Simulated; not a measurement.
Which arrangement of a defect in zincblende AlN is lowest?

Calculated with an electronic-structure code (density functional theory, PAW, plane waves); no spin–orbit coupling unless a column names it. Supercell Y2Al30N32, charge 0, a = 8.755 Å, b = 8.755 Å, c = 8.755 Å, α = 90.00°, β = 90.00°, γ = 90.00°, the single k point (¼, ¼, ¼) without its symmetry partners. All starts hold the same atoms, so total energies compare directly. Each was relaxed with PBEsol in a fixed cell; other functionals are single points on PBEsol atoms.

Starts (places in fractions of the cell):
- start 1: Y started on an Al site and Y started on an Al site, 7.58 Å apart on the ideal sites at (0.500, 0.500, 0.500; 0.000, 0.000, 0.000)
- start 2: Y started on an Al site and Y started on an Al site, 5.36 Å apart on the ideal sites at (0.500, 0.500, 0.500; 0.250, 0.250, 0.000)
- start 3: Y started on an Al site and Y started on an Al site, 3.10 Å apart on the ideal sites at (0.500, 0.500, 0.500; 0.250, 0.250, 0.500)
- start 4: Y started on an Al site and Y started on an Al site, 4.38 Å apart on the ideal sites at (0.500, 0.500, 0.500; 0.000, 0.500, 0.500)

Problem. Which start is likely to end lowest, and by about how much?

Solution. PBEsol: start 4, by 0.03 eV over the next; r²SCAN: start 4, by 0.03 eV over the next; HSE06: start 4, by 0.04 eV over the next.

```csv
start,PBEsol energy above the lowest (eV),r²SCAN energy above the lowest (eV),HSE06 energy above the lowest (eV),"moment (μB; PBEsol, HSE06)",nearest atoms at the end (Å)
start 1,0.12,0.14,0.14,0 (no spin),"N 2.14, N 2.14, N 2.14, N 2.16"
start 2,0.03,0.03,0.04,0 (no spin),"N 2.14, N 2.14, N 2.15, N 2.16"
start 3,0.16,0.19,0.20,0 (no spin),"N 2.13, N 2.13, N 2.15, N 2.15"
start 4,0.00,0.00,0.00,0 (no spin),"N 2.15, N 2.15, N 2.15, N 2.16"
```

The functionals agree on the lowest. The two lowest structures lie within 0.04 eV by HSE06, inside the errors of such a cell. In start 4 the two lie half a cell apart, so each meets a partner on both sides. By HSE06, against the pair started farthest apart (start 1), the nearest (start 3) lies 0.06 eV higher, and the lowest (start 4) binds by 0.14 eV; the far pair isn't yet free of its partner and images.

Nearest atoms count from the first placed atom, else from the first vacant site. Each end is a point of small forces, not tested as a minimum, and a lower structure may exist that no start reached.

Wall-clock times with 64 atoms in the input: r2SCAN single point (4 runs), 8.9 to 26 s each; PBEsol relaxation (4 runs), 12 to 33 s each; HSE06 single point (4 runs), 45 s to 2 min each. They ran on 8 threads of various Arm Neoverse and Intel Xeon processors. Launch command: `dft run in.yaml --threads 8 --pin off --max-ram 13300MiB --runs-dir r --events-out ev --progress --plain`. The times give a sense of scale, and aren't a controlled comparison. The hosts were shared, so the times are rough. The program was a development build.
